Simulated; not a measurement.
This is a single-point calculation with a PAW code on a free-standing Janus 2H monolayer of MoOTe; the level of theory is HSE06. The cell was relaxed with r2SCAN and then strained (in-plane biaxial -0.5 %), with the atoms relaxed again with r2SCAN; k points keep the names of the unstrained zone.

input.yaml:
```yaml
crystal:
  lattice:
    - [3.1663362271, 0.0, 0.0]
    - [-1.5831681136, 2.7421276096, 0.0]
    - [0.0, 0.0, 30.4332039184]
  atoms:
    - { symbol: Mo, position: [0.3333333333, 0.6666666667, 0.3057765674] }
    - { symbol: O, position: [0.6666666667, 0.3333333333, 0.3400426272] }
    - { symbol: Te, position: [0.6666666667, 0.3333333333, 0.2413696821] }
  periodic: [true, true, false]
kpoints:
  mp_grid: { grid: [6, 6, 1] }
  band_path:
    path:
      - [0.0, 0.0, 0.0]
      - [0.5, 0.0, 0.0]
      - [0.3333333333, 0.3333333333, 0.0]
      - [0.4333333333, 0.1333333333, 0.0]
    npoints: 1
hamiltonian:
  xc: hse06
scf:
  occupations: { method: fixed }
  n_extra_bands: 4
output:
  forces: true
  stress: true
  eigenvalues: true
```

Run as `dft run input.yaml --threads 4 --pin off --max-ram 5529MiB --backend cpu --events-out ev --progress --plain --runs-dir out`.

**Question.** What wall time did it need on 4 threads of Intel(R) Xeon(R) Processor @ 2.50GHz (Skylake/Cascade Lake), on a shared host, and what peak of host memory did it reach?

**Answer.** About 3.5 min, with a peak of 3.1 GiB.

**Question.** What will the output look like, and what does it show?

**Answer.** Abridged output:
```
scf.n_extra_bands = 4 over 18 filled bands (N_el = 36.0): the run solves 22 bands
Functional definition: HSE06
Crystal: 3 atoms, lattice volume = 264.236 Å³
Basis set: ecut = 420 eV, 5093 PW (Γ)
Symmetry: 6 space group operations
Space group: P3m1 (ITA 156)
k-points: 7 of 36 (time reversal used)
Exchange kernel: α = 0.2500, screened, ω = 0.2079 Å⁻¹, Wigner–Seitz truncation, v(0) = 1044.3612 eV·Å³, q-mesh 6×6×1
preconditioner: auto → none  [insulator: Δε(μ)=0.926 eV  ℏωp=9.1 eV]
hybrid outer 1: dexx = +1.373e-2 eV, tail = 7.13e-5 eV
hybrid outer 2: dexx = +2.414e-6 eV, tail = 1.93e-8 eV, Δε = 1.75e-3 eV, ΔF = 2.43e-2 eV/Å
hybrid outer 3: dexx = +9.065e-10 eV, tail = 6.61e-10 eV, Δε = 7.48e-5 eV, ΔF = 4.48e-4 eV/Å
hybrid SCF converged: 3 outer / 19 inner (+8 warm-up)
Free energy (F): -12508.976772 eV
Fermi energy:    -5.085383 eV
--- Per-component energies (eV) ---
  E_band       = -1085.467152
  E_kinetic    = 795.620627
  E_local      = -85018.845821
  E_nonlocal   = -124.385389
  E_hartree    = 42160.054658
  E_xc         = -306.554535
  E_vxc        = -340.818265
  E_exx        = -105.962294
  E_paw        = -7995.520226
  E_vpaw       = -505.225212
  E_ewald      = 38087.260597
  E_core_change = -0.646614
--- Forces (eV/Å), atoms counted from 1 ---
  atom   1  Mo      0.00000      0.00000    -0.10820
  atom   2  O       0.00000      0.00000    -0.31115
  atom   3  Te      0.00000      0.00000      0.41944
--- 2D stress c σ (N/m, compression-positive) ---
       -1.526749       0.000000       0.000000
        0.000000      -1.526749       0.000000
        0.000000       0.000000       0.000000
  P = ½ c Tr σ = -1.5267 N/m
```
Iteration counts and the last digits belong to this one run.

Levels at the listed points, from bands.tsv (eV from the Fermi energy, bands near the gap, counted from 0):
```tsv
# k_distance	band_13	band_14	band_15	band_16	band_17	band_18	band_19	band_20	band_21
# fermi_ev = -5.085383
# [0, 0, 0] at k_distance = 0.000000
# [0.5, 0, 0] at k_distance = 1.145677
# [0.3333333333, 0.3333333333, 0] at k_distance = 1.807134
# [0.4333333333, 0.1333333333, 0] at k_distance = 2.204008
# levels_relative_to = fermi_ev
0.000	-6.075	-4.929	-1.563	-1.563	0.000	2.559	2.559	2.933	4.036
1.146	-5.710	-5.439	-3.496	-1.731	-1.278	0.920	1.959	2.936	4.090
1.807	-5.996	-5.505	-4.981	-3.239	-1.535	0.745	1.760	3.291	3.849
2.204	-5.862	-5.287	-3.444	-3.234	-1.045	0.847	1.943	3.102	3.364
```
In order the rows are Γ, M, K, (0.433, 0.133, 0).

HSE06 gives an indirect gap of 0.74 eV, from Γ to K; the least direct gap is 1.89 eV at k = (0.433, 0.133, 0). The mean in-plane stress at these positions is -1.5 N/m, compression counted positive. (The program warns that its thresholds are loose for a hybrid's stress.) The largest force is 0.42 eV/Å.

Note: simulated data, non-magnetic, for a generated structure that need not be the stable one.

No spin-orbit coupling is included; it can move band edges with weight on the heavy atoms by tenths of an eV.

The meshes of the hybrids are coarse, so their gaps aren't converged to the digits shown.
